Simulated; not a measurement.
**Zn2SeS (ordering on rocksalt): the band gap by level of theory**

All numbers come from a plane-wave code. No magnetic order and no zero-point or thermal motion; the cell was built from a prototype and may be hypothetical.

An ordered 4-atom cell of Zn2SeS on the rocksalt lattice (R-3m), relaxed with r2SCAN. Space group R-3m (No. 166), trigonal; a = 3.666 Å, c = 18.022 Å in the conventional setting, 17.48 Å³ an atom. S is surrounded by 6 Zn at 2.56 Å; Se is surrounded by 6 Zn at 2.63 Å; Zn is surrounded by 3 S at 2.56 Å and 3 Se at 2.63 Å.

```cif
data_structure
_symmetry_space_group_name_H-M 'R-3m:H'
_symmetry_Int_Tables_number 166
_cell_length_a 3.6665
_cell_length_b 3.6665
_cell_length_c 18.0221
_cell_angle_alpha 90.000
_cell_angle_beta 90.000
_cell_angle_gamma 120.000
_cell_volume 209.81
loop_
_atom_site_label
_atom_site_type_symbol
_atom_site_symmetry_multiplicity
_atom_site_Wyckoff_symbol
_atom_site_fract_x
_atom_site_fract_y
_atom_site_fract_z
_atom_site_occupancy
S1 S 3 a 0.00000 0.00000 0.00000 1
Se1 Se 3 b 0.66667 0.33333 0.83333 1
Zn1 Zn 6 c 0.33333 0.66667 0.92031 1
```

Relaxed lattice by functional, symmetry kept:
```tsv
functional	k mesh	a (Å)	c (Å)	volume (Å³/atom)
PBE	8×8×8	3.695	18.226	17.96
r2SCAN	8×8×8	3.666	18.022	17.48
```

On this one geometry the levels give:
```json
{"level": "PBE", "k mesh": "8×8×8", "gap (eV)": "none (overlap 0.37)", "kind": "–", "edges": "–", "least direct gap (eV)": "–", "rough cost": "26 core-seconds"}
{"level": "PBE+SOC", "k mesh": "8×8×8", "gap (eV)": "none (overlap 0.48)", "kind": "–", "edges": "–", "least direct gap (eV)": "–", "rough cost": "2.3 core-minutes"}
{"level": "r2SCAN", "k mesh": "8×8×8", "gap (eV)": "none (overlap 0.28)", "kind": "–", "edges": "–", "least direct gap (eV)": "–", "rough cost": "50 core-seconds"}
```
All runs use a smearing of 0.02 eV.
Wave cutoffs: 420 eV, 500 eV (r2SCAN).
Points off the special ones are mesh points or PBE's searched band edges, reused at the other levels.
Costs come from shared machines and give only the order; PBE's includes the band path. The runs had 2 threads of Intel(R) Xeon(R) Processor @ 2.50GHz (Skylake/Cascade Lake), on a shared host.

With r2SCAN the bands overlap by 0.28 eV (counted from 1, band 23 peaks at Γ and band 24 bottoms out at S₂–F (0.90 of the way from S₂)): no gap. With PBE+SOC the bands overlap by 0.48 eV (counted from 1, band 46 peaks at Γ and band 47 bottoms out at k = (1/8, -3/8, -3/8)): no gap.

No level opens a gap, but no hybrid is among them, and semilocal functionals can close a real gap.

Only the levels marked +SOC include spin-orbit coupling.

Where bands overlap the cell is a metal at that level, and these k meshes limit energies, forces and stress. Overlaps of a few tenths of an eV in semilocal functionals can be an artefact that a hybrid or GW lifts.

Coordinates of k points refer to the reciprocal vectors of the primitive cell of the runs.
